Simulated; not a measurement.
Method: DFT PBE, scalar-relativistic, plane waves, PAW. Settings: cutoff 420 eV, Γ-centred meshes spaced at most about 0.3 Å⁻¹, and about 0.25 Å⁻¹ or finer for metals (2π included), Gaussian smearing. No spin polarisation.

All energies are static (0 K, no zero-point motion).

Two forms of Rb₃Li₂LaSi₂ were relaxed alike.

A.

```yaml
crystal:
  lattice:
    - [7.45712, 0.00000, 0.00000]
    - [0.00000, 3.98716, 0.00000]
    - [-2.49227, 0.00000, 10.52106]
  atoms:
    - { symbol: Rb, position: [0.69348, 0.00000, 0.15607] }
    - { symbol: Rb, position: [0.82442, 0.50000, 0.84347] }
    - { symbol: Rb, position: [0.25855, 0.00000, 0.70983] }
    - { symbol: Li, position: [0.60436, 0.00000, 0.50278] }
    - { symbol: Li, position: [0.87091, 0.50000, 0.46198] }
    - { symbol: La, position: [0.25657, 0.50000, 0.26968] }
    - { symbol: Si, position: [0.18183, 0.00000, 0.06332] }
    - { symbol: Si, position: [0.30989, 0.50000, 0.99287] }
```

B.

```yaml
crystal:
  lattice:
    - [6.49744, -2.82581, 0.00000]
    - [6.49744, 2.82581, 0.00000]
    - [-2.54554, 0.00000, 10.44113]
  atoms:
    - { symbol: Rb, position: [0.00000, 0.00000, 0.00000] }
    - { symbol: Rb, position: [0.32606, 0.32606, 0.21012] }
    - { symbol: Rb, position: [0.67394, 0.67394, 0.78988] }
    - { symbol: Li, position: [0.00000, 0.50000, 0.50000] }
    - { symbol: Li, position: [0.50000, 0.00000, 0.50000] }
    - { symbol: La, position: [0.00000, 0.00000, 0.50000] }
    - { symbol: Si, position: [0.57776, 0.57776, 0.45748] }
    - { symbol: Si, position: [0.42224, 0.42224, 0.54252] }
```

Task: Which would you expect to be lower, and how large is the difference?

Result: B is lower, by 18 meV/atom. A has space group Pm (No. 6), 39.1 Å³/atom and no gap on its mesh; B has space group C2/m (No. 12), 47.9 Å³/atom and no gap. Counting La, Li or Rb atoms around Si (for each partner element, those within 1.25 times its shortest distance or 1.15 times the sum of covalent radii, where it is the nearest in units of that sum or under 1.3; a plus sign parts groups by distance over the sum of covalent radii; a slash parts the counts of unlike sites), A has Si 2+5/6+1 and B has Si 6. A holds Si–Si chains (shortest 2.41 Å); B holds Si–Si pairs (shortest 2.41 Å). The lower one is the more open, so pressure narrows the difference. Even the lower one lies +0.08 eV/atom against the reference forms of the elements (uncorrected), so neither is stable at this level. In A, Rb on its first site has 3 Si at 3.60–3.71 Å, 3 Li at 3.83–3.96 Å, 2 Rb at 3.99 Å, 1 Si at 3.99 Å, 2 Rb at 4.23 Å, 2 La at 4.24 Å and 2 La at 4.55 Å; Li on its first site is surrounded by 2 Li at 2.92 Å, 2 La at 3.75 Å, 4 Rb at 3.78–4.18 Å and 2 Li at 3.99 Å; La has 3 Si at 2.95–3.11 Å, 3 Li at 3.75–3.92 Å, 2 La at 3.99 Å, 2 Rb at 4.24 Å, 2 Rb at 4.55 Å and 1 Li at 4.57 Å; around Si on its first site lie 2 Si at 2.41 Å, 2 La at 2.95 Å, 3 Rb at 3.71–3.72 Å, 2 Si at 3.99 Å and 2 Rb at 3.99 Å; 4 more sites not described. In B, Rb on a site of symmetry 2/m is surrounded by 6 Rb at 4.30–4.54 Å; Li is surrounded by 2 Si at 2.59 Å, 2 Li at 2.83 Å, 2 La at 3.54 Å and 2 Rb at 3.76 Å; around La lie 4 Si at 3.07 Å, 4 Li at 3.54 Å and 4 Rb at 4.41 Å; around Si lie 1 Si at 2.41 Å, 2 Li at 2.59 Å, 2 La at 3.07 Å and 2 Rb at 3.49–3.69 Å; 1 more site not described. Both come from invented guesses. The lowest form computed isn't among them: it has space group P1 (No. 1), 44.8 Å³/atom and lies 192 meV/atom below the best shown.

The k mesh leaves some 4 meV/atom of noise in the energy of each metallic cell. Cells relaxed within their symmetry can be saddle points. Some candidate types were left out of the draw beforehand, so a known form may be missing.
